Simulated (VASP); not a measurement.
# NaF in VASP: further runs

One slab, NaF, is run at these levels: PBE; tasks: work function.

Everything below comes from runs of VASP 6.6.1. Logs are shortened: lines on timing, memory, paths and dates and some standing lists are left out, and cuts for length are marked.

## 1. Starting point

The cell holds a slab with vacuum, 8 atoms: a = 3.319 Å, b = 3.319 Å, c = 29.041 Å, α = 90.00°, β = 90.00°, γ = 90.00°.

The cell was built by a generator and needn't be a form met in nature.

## 2. Work function, PBE

File INCAR:

```
SYSTEM = NaF
PREC = Accurate ; ENCUT = 520
EDIFF = 1E-6 ; ISMEAR = 0
SIGMA = 0.03 ; LREAL = .FALSE.
LASPH = .TRUE. ; NELM = 100
ALGO = Normal ; ISIF = 2
LWAVE = .FALSE. ; LCHARG = .TRUE.
LDIPOL = .TRUE. ; IDIPOL = 3
DIPOL = 0.5 0.5 0.500 ; GGA = PE
LVHAR = .TRUE. ; LVACPOTAV = .TRUE.
KPAR = 2
```

File KPOINTS:

```
regular mesh
0
G
  8 8 1
  0 0 0
```

File POSCAR:

```
NaF                                     
1.0
    3.3190602400      0.0000000000      0.0000000000
    0.0000000000      3.3190602400      0.0000000000
    0.0000000000      0.0000000000     29.0407900000
  Na              F             
     4     4
Direct
     0.0000000000000000    0.0000000000000000    0.3791551209232960
     0.5000000000000000    0.5000000000000000    0.4594315397048893
     0.0000000000000000    0.0000000000000000    0.5405684602951107
     0.5000000000000000    0.5000000000000000    0.6208448790767042
     0.5000000000000000    0.5000000000000000    0.3782948778526375
     0.0000000000000000    0.0000000000000000    0.4596048805101440
     0.5000000000000000    0.5000000000000000    0.5403951194898560
     0.0000000000000000    0.0000000000000000    0.6217051221473624
```

Potentials or basis: VASP PAW PBE potentials, release 64 (Na_pv, F).

Started as:

```sh
$ cat potpaw_PBE.64/Na_pv/POTCAR potpaw_PBE.64/F/POTCAR > POTCAR
$ mpirun -np 2 vasp_std > vasp.out
```

OUTCAR:

```text
SYSTEM = NaF
   PREC = Accurate
   ENCUT = 520
   EDIFF = 1E-6
   ISMEAR = 0
   LREAL = .FALSE.
   LASPH = .TRUE.
   NELM = 100
   ISIF = 2
   GGA = PE

 ion  position               nearest neighbor table
   1  0.000  0.000  0.379-   6 2.34   5 2.35   5 2.35   5 2.35   5 2.35
   2  0.500  0.500  0.459-   6 2.35   6 2.35   6 2.35   6 2.35
   3  0.000  0.000  0.541-   7 2.35   7 2.35   7 2.35   7 2.35
   4  0.500  0.500  0.621-   7 2.34   8 2.35   8 2.35   8 2.35   8 2.35
   5  0.500  0.500  0.378-   1 2.35   1 2.35   1 2.35   1 2.35
   6  0.000  0.000  0.460-   1 2.34   2 2.35   2 2.35   2 2.35   2 2.35
   7  0.500  0.500  0.540-   4 2.34   3 2.35   3 2.35   3 2.35   3 2.35
   8  0.000  0.000  0.622-   4 2.35   4 2.35   4 2.35   4 2.35

  LATTYP: Found a simple tetragonal cell.
 ALAT       =     3.3190602400
 C/A-ratio  =     8.7497025965

  Lattice vectors:

 A1 = (   3.3190602400,   0.0000000000,   0.0000000000)
 A2 = (   0.0000000000,   3.3190602400,   0.0000000000)
 A3 = (   0.0000000000,   0.0000000000,  29.0407900000)

Analysis of symmetry for initial positions (statically):
=====================================================================
 Subroutine PRICEL returns:
 Original cell was already a primitive cell.

 Routine SETGRP: Setting up the symmetry group for a
 simple tetragonal supercell.

 Subroutine GETGRP returns: Found 16 space group operations
 (whereof  8 operations were pure point group operations)
 out of a pool of 16 trial point group operations.

The static configuration has the point symmetry C_4v.
 The point group associated with its full space group is D_4h.

Analysis of symmetry for dynamics (positions and initial velocities):
=====================================================================
 Subroutine PRICEL returns:
 Original cell was already a primitive cell.

 Routine SETGRP: Setting up the symmetry group for a
 simple tetragonal supercell.

 Subroutine GETGRP returns: Found 16 space group operations
 (whereof  8 operations were pure point group operations)
 out of a pool of 16 trial point group operations.

The dynamic configuration has the point symmetry C_4v.
 The point group associated with its full space group is D_4h.

 Subroutine INISYM returns: Found 16 space group operations
 (whereof  8 operations are pure point group operations),
 and found     1 'primitive' translations

----------------------------------------------------------------------------------------

                                     Primitive cell

  volume of cell :     319.9180

  direct lattice vectors                    reciprocal lattice vectors
     3.319060240  0.000000000  0.000000000     0.301290103  0.000000000  0.000000000
     0.000000000  3.319060240  0.000000000     0.000000000  0.301290103  0.000000000
     0.000000000  0.000000000 29.040790000     0.000000000  0.000000000  0.034434325

  length of vectors
     3.319060240  3.319060240 29.040790000     0.301290103  0.301290103  0.034434325

  position of ions in fractional coordinates (direct lattice)
     0.000000000  0.000000000  0.379155121
     0.500000000  0.500000000  0.459431540
     0.000000000  0.000000000  0.540568460
     0.500000000  0.500000000  0.620844879
     0.500000000  0.500000000  0.378294878
     0.000000000  0.000000000  0.459604881
     0.500000000  0.500000000  0.540395119
     0.000000000  0.000000000  0.621705122

  ion indices of the primitive-cell ions
   primitive index   ion index
                 1           1
                 2           2
                 3           3
                 4           4
                 5           5
                 6           6
                 7           7
                 8           8

----------------------------------------------------------------------------------------

 KPOINTS: regular mesh

Automatic generation of k-mesh.
 Grid dimensions read from file:
 generate k-points for:    8    8    1

 Generating k-lattice:

  Cartesian coordinates                     Fractional coordinates (reciprocal lattice)
     0.037661263  0.000000000  0.000000000     0.125000000  0.000000000  0.000000000
     0.000000000  0.037661263  0.000000000     0.000000000  0.125000000  0.000000000
     0.000000000  0.000000000  0.034434325     0.000000000  0.000000000  1.000000000

  Length of vectors
     0.037661263  0.037661263  0.034434325

  Shift w.r.t. Gamma in fractional coordinates (k-lattice)
     0.000000000  0.000000000  0.000000000

 Subroutine IBZKPT returns following result:
 ===========================================

 Found     15 irreducible k-points:

 Following reciprocal coordinates:
            Coordinates               Weight
  0.000000  0.000000  0.000000      1.000000
  0.125000  0.000000  0.000000      4.000000
  0.250000  0.000000  0.000000      4.000000
  0.375000  0.000000  0.000000      4.000000
  0.500000  0.000000  0.000000      2.000000
  0.125000  0.125000  0.000000      4.000000
  0.250000  0.125000  0.000000      8.000000
  0.375000  0.125000  0.000000      8.000000
  0.500000  0.125000  0.000000      4.000000
  0.250000  0.250000  0.000000      4.000000
  0.375000  0.250000  0.000000      8.000000
  0.500000  0.250000  0.000000      4.000000
  0.375000  0.375000  0.000000      4.000000
  0.500000  0.375000  0.000000      4.000000
  0.500000  0.500000  0.000000      1.000000
   k-points           NKPTS =     15   k-points in BZ     NKDIM =     15   number of bands    NBANDS=     33
   number of dos      NEDOS =    301   number of ions     NIONS =      8
   total plane-waves  NPLWV = 169344
   dimension x,y,z NGX =    28 NGY =   28 NGZ =  216
   dimension x,y,z NGXF=    56 NGYF=   56 NGZF=  432
   ions per type =               4   4
   NGX,Y,Z   is equivalent  to a cutoff of  14.02, 14.02, 12.37 a.u.
   NGXF,Y,Z  is equivalent  to a cutoff of  28.05, 28.05, 24.73 a.u.
 SYSTEM =  NaF
   PREC   = accura    normal or accurate (medium, high low for compatibility)
   ISTART =      0    job   : 0-new  1-cont  2-samecut
   ICHARG =      2    charge: 1-file 2-atom 10-const
   ISPIN  =      1    spin polarized calculation?
   LNONCOLLINEAR =      F non collinear calculations
   LSORBIT =      F    spin-orbit coupling
   LASPH  =      T    aspherical Exc in radial PAW
   ENCUT  =  520.0 eV  38.22 Ry    6.18 a.u.   6.17  6.17 54.00*2*pi/ulx,y,z
   NELM   =    100;   NELMIN=  2; NELMDL= -5     # of ELM steps
   EDIFF  = 0.1E-05   stopping-criterion for ELM
   LREAL  =      F    real-space projection
   EDIFFG = 0.1E-04   stopping-criterion for IOM
   NSW    =      0    number of steps for IOM
   IBRION =     -1    ionic relax: 0-MD 1-quasi-New 2-CG
   NFREE  =      0    steps in history (QN), initial steepest desc. (CG)
   ISIF   =      2    stress and relaxation
   ISYM   =      2    0-nonsym 1-usesym 2-fastsym
   POTIM  = 0.5000    time-step for ionic-motion
   TEBEG  =    0.0;   TEEND  =   0.0 temperature during run
   PSTRESS=    0.0 pullay stress
   NELECT =      56.0000    total number of electrons
   NUPDOWN=      -1.0000    fix difference up-down
   EMIN   =  10.00;   EMAX   =-10.00  energy-range for DOS
   EFERMI =   0.00;   METHOD = LEGACY
   ISMEAR =     0;   SIGMA  =   0.03  broadening in eV -4-tet -1-fermi 0-gaus
   EFERMI_NEDOS =   21; number of points for ismear=-14 and -15
   IALGO  =     38    algorithm
   IMIX   =      4    mixing-type and parameters
     AMIX     =   0.40;   BMIX     =  1.00
     AMIX_MAG =   1.60;   BMIX_MAG =  1.00
  volume/ion in A,a.u.               =      39.99       269.86
  Fermi-wavevector in a.u.,A,eV,Ry     =   0.915780  1.730574 11.410573  0.838653
  Thomas-Fermi vector in A             =   2.040561
   LORBIT       =      0    0 simple, 1 ext, 2 COOP (PROOUT), +10 PAW based schemes
   GGA     = PE    functional components
   LHFCALC =     F    Hartree Fock is set to
   AEXX    =    0.0000 exact exchange contribution
   IVDW    =     0    specifies the selected vdW correction
   LEPSILON=     F    determine dielectric tensor
   LRPA    =     F    only Hartree local field effects (RPA)
 non-spin polarized calculation
 Gauss-broadening in eV      SIGMA  =   0.03
  energy-cutoff  :      520.00
  volume of cell :      319.92
 maximum number of plane-waves:      8688
 NGX is ok and might be reduce to    28
   NGX = 13   NGY = 13   NGZ =107

 dipolmoment           0.000000      0.000000      0.000000 electrons x Angstroem

 number of electron      56.0000032 magnetization

 dipolmoment           0.000000      0.000000     -0.000000 electrons x Angstroem

 Free energy of the ion-electron system (eV)
  ---------------------------------------------------
  ext. energy  EPLUGINS =         0.00000000
  ---------------------------------------------------
  free energy    TOTEN  =       -33.90384531 eV

  energy without entropy =      -33.90384531  energy(sigma->0) =      -33.90384531

 E-fermi :  -5.1327     XC(G=0):  -3.2843

 val. band max:       -5.2976272425   @ k =   0.0000   0.0000   0.0000
 cond. band min:       0.3276413757   @ k =   0.0000   0.0000   0.0000
 fundamental gap:      5.6252686182
 Fermi energy:        -5.1326976737

 k-point     1 :       0.0000    0.0000    0.0000
  band No.  band energies     occupation
      1     -24.9375      2.00000
      2     -24.9332      2.00000
      3     -24.7252      2.00000
      4     -24.7252      2.00000
      5     -24.7252      2.00000
      6     -24.7252      2.00000
[... 25 lines left out ...]
     32       1.6757      0.00000
     33       1.9029      0.00000

 k-point     2 :       0.1250    0.0000    0.0000
  band No.  band energies     occupation
      1     -24.9591      2.00000
      2     -24.9568      2.00000
      3     -24.8259      2.00000
      4     -24.8187      2.00000
      5     -24.7235      2.00000
      6     -24.7234      2.00000
[... 25 lines left out ...]
     32       1.9176      0.00000
     33       2.1283      0.00000

 k-point     3 :       0.2500    0.0000    0.0000
  band No.  band energies     occupation
      1     -25.0298      2.00000
      2     -25.0282      2.00000
      3     -24.9663      2.00000
      4     -24.9530      2.00000
      5     -24.7335      2.00000
      6     -24.7193      2.00000
[... 25 lines left out ...]
     32       2.6307      0.00000
     33       2.7901      0.00000

 k-point     4 :       0.3750    0.0000    0.0000
  band No.  band energies     occupation
      1     -25.1118      2.00000
      2     -25.1084      2.00000
      3     -25.0663      2.00000
      4     -25.0528      2.00000
      5     -24.7565      2.00000
      6     -24.7465      2.00000
[... 25 lines left out ...]
     32       3.7134      0.00000
     33       3.8636      0.00000

 k-point     5 :       0.5000    0.0000    0.0000
  band No.  band energies     occupation
      1     -25.1437      2.00000
      2     -25.1437      2.00000
      3     -25.0956      2.00000
      4     -25.0956      2.00000
      5     -24.7587      2.00000
      6     -24.7587      2.00000
[... 280 lines left out ...]
 k-point    13 :       0.3750    0.3750    0.0000
  band No.  band energies     occupation
      1     -24.9502      2.00000
      2     -24.9484      2.00000
      3     -24.8859      2.00000
      4     -24.8796      2.00000
      5     -24.7762      2.00000
      6     -24.7760      2.00000
[... 25 lines left out ...]
     32       5.5856      0.00000
     33       5.7655      0.00000

 k-point    14 :       0.5000    0.3750    0.0000
  band No.  band energies     occupation
      1     -24.9259      2.00000
      2     -24.9259      2.00000
      3     -24.8533      2.00000
      4     -24.8533      2.00000
      5     -24.7747      2.00000
      6     -24.7747      2.00000
[... 25 lines left out ...]
     32       5.9868      0.00000
     33       6.7073      0.00000

 k-point    15 :       0.5000    0.5000    0.0000
  band No.  band energies     occupation
      1     -24.8977      2.00000
      2     -24.8977      2.00000
      3     -24.7851      2.00000
      4     -24.7851      2.00000
      5     -24.7849      2.00000
      6     -24.7849      2.00000
[... 25 lines left out ...]
     32       7.0561      0.00000
     33       7.0564      0.00000

------------------------ aborting loop because EDIFF is reached ----------------------------------------

  FORCE on cell =-STRESS in cart. coord.  units (eV):
  Direction    XX          YY          ZZ          XY          YZ          ZX
  --------------------------------------------------------------------------------------
  -------------------------------------------------------------------------------------
  Total       -1.1114676     -1.1114676     -0.1000134      0.0000000      0.0000000      0.0000000
  in kB       -5.5663269     -5.5663269     -0.5008758      0.0000000      0.0000000      0.0000000
  external PRESSURE =      -3.8778432 kB  Pullay stress =       0.0000000 kB

 VOLUME and BASIS-vectors are now :
 -----------------------------------------------------------------------------
  energy-cutoff  :      520.00
  volume of cell :      319.92
      direct lattice vectors                 reciprocal lattice vectors
     3.319060240  0.000000000  0.000000000     0.301290103  0.000000000  0.000000000
     0.000000000  3.319060240  0.000000000     0.000000000  0.301290103  0.000000000
     0.000000000  0.000000000 29.040790000     0.000000000  0.000000000  0.034434325

 POSITION                                       TOTAL-FORCE (eV/Angst)
 -----------------------------------------------------------------------------------
      0.00000      0.00000     11.01096         0.000000     -0.000000     -0.005369
      1.65953      1.65953     13.34225         0.000000     -0.000000     -0.001646
      0.00000      0.00000     15.69854         0.000000      0.000000      0.001646
      1.65953      1.65953     18.02983        -0.000000      0.000000      0.005369
      1.65953      1.65953     10.98598         0.000000      0.000000     -0.004346
      0.00000      0.00000     13.34729         0.000000      0.000000     -0.003690
      1.65953      1.65953     15.69350         0.000000      0.000000      0.003690
      0.00000      0.00000     18.05481        -0.000000     -0.000000      0.004346
 -----------------------------------------------------------------------------------
    total drift:                               -0.000000     -0.000000      0.000000

  FREE ENERGIE OF THE ION-ELECTRON SYSTEM (eV)
  ---------------------------------------------------
  free  energy   TOTEN  =       -33.9038453071 eV

  energy  without entropy=      -33.9038453071  energy(sigma->0) =      -33.90384531

 vacuum level on the upper side and lower side of the slab         1.489         1.489
```

Run time: 4.4 min. Hardware: 2 MPI ranks of Intel Xeon Platinum 8488C (Sapphire Rapids), shared host; peak memory 0.45 GiB.

Results:

| Property | Result |
| --- | --- |
| Free energy | -33.9038 eV |
| Largest force | 0.005 eV/Å |
| Band gap on the k mesh | 5.63 eV, direct |
| Ionisation potential of the upper face | 6.79 eV |

Forces in eV/Å, atoms in the order of the input:
```
Na   0.000  0.000 -0.005
Na   0.000  0.000 -0.002
Na   0.000  0.000  0.002
Na   0.000  0.000  0.005
F    0.000  0.000 -0.004
F    0.000  0.000 -0.004
F    0.000  0.000  0.004
F    0.000  0.000  0.004
```

Levels at points of the mesh, in eV from the valence-band top:
```
           k point  band 25  band 26  band 27  band 28  band 29  band 30  band 31  band 32
(0.00, 0.00, 0.00)    -0.03    -0.03     0.00     0.00     5.63     5.79     6.72     6.97
(0.50, 0.00, 0.00)    -0.20    -0.20    -0.09    -0.09     9.05     9.05     9.33     9.33
(0.50, 0.50, 0.00)    -0.47    -0.47    -0.15    -0.15    11.72    11.72    12.35    12.35
```

As with any semilocal functional, this PBE gap is likely too small.

[end of part 1 of 2]
